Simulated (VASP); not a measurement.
Crystal: Ga2PN.

```xyz
4
Lattice="3.1984 -1.8517 0.0000 3.1984 1.8517 0.0000 -0.0259 0.0000 6.0898" Properties=species:S:1:pos:R:3 pbc="T T T"
Ga    2.1185    0.0000    2.7756
Ga    4.2636    0.0000    0.0878
P     2.1273    0.0000    0.4882
N     4.2536    0.0000    3.8929
```

The cell was built by a generator and needn't be a form met in nature.

- Program: VASP 6.6.1
- Task: relaxation of cell and atoms
- Functional: PBE
- Potentials or basis: VASP PAW PBE potentials, release 64 (Ga_d, P, N)
- Cutoff: 520 eV
- k mesh: 5 × 5 × 3
- Occupations: gaussian, width 0.15 eV
- Spin: no spin polarisation

At the start: pressure -1.2 GPa; volume 18.03 Å³/atom.

Question: Where does the relaxation end?

Answer: Over 14 steps the energy falls by 596.3 meV/atom and the volume is 16.05 Å³/atom (-11.0 %); space group P3m1 (No. 156, to 0.05 Å).

The path:
```tsv
step	energy change (eV)	largest force (eV/Å)	pressure (GPa)	volume (Å³)
1	0.0000	4.8899	-1.24	72.14
2	-1.6881	2.2849	-4.38	70.54
3	-1.9051	0.7204	-3.74	69.52
4	-2.2503	0.9850	0.53	64.55
5	-2.2521	1.0700	1.75	64.21
6	-2.3485	0.5865	-1.32	65.57
7	-2.3543	0.6351	-1.99	66.01
8	-2.3835	0.2352	0.41	64.23
9	-2.3846	0.1707	-0.57	64.49
10	-2.3844	0.2255	1.02	64.40
11	-2.3845	0.1687	-0.54	64.46
12	-2.3848	0.0643	1.98	64.09
13	-2.3853	0.1083	0.13	64.25
14	-2.3853	0.0674	0.47	64.21
```

Final structure:
```yaml
crystal:
  lattice:
    - [3.07439, -1.77516, 0.00744]
    - [3.07439, 1.77516, 0.00744]
    - [-0.01241, 0.00000, 5.88305]
  atoms:
    - { symbol: Ga, position: [0.33355, 0.33355, 0.51741] }
    - { symbol: Ga, position: [0.66649, 0.66649, 0.94711] }
    - { symbol: P, position: [0.33311, 0.33311, 0.11415] }
    - { symbol: N, position: [0.66684, 0.66684, 0.61093] }
```

Caveat: the k mesh is coarse (spacing up to 0.39 Å⁻¹), so the values aren't converged.

Run time: the PBE cell relaxation behind this (4 atoms in its input) needed 58 s of wall time on 2 MPI ranks of Intel Xeon Platinum 8375C (Ice Lake). The command was `mpirun -np 2 vasp_std > vasp.out`. The host was shared with other jobs, which can slow a run.
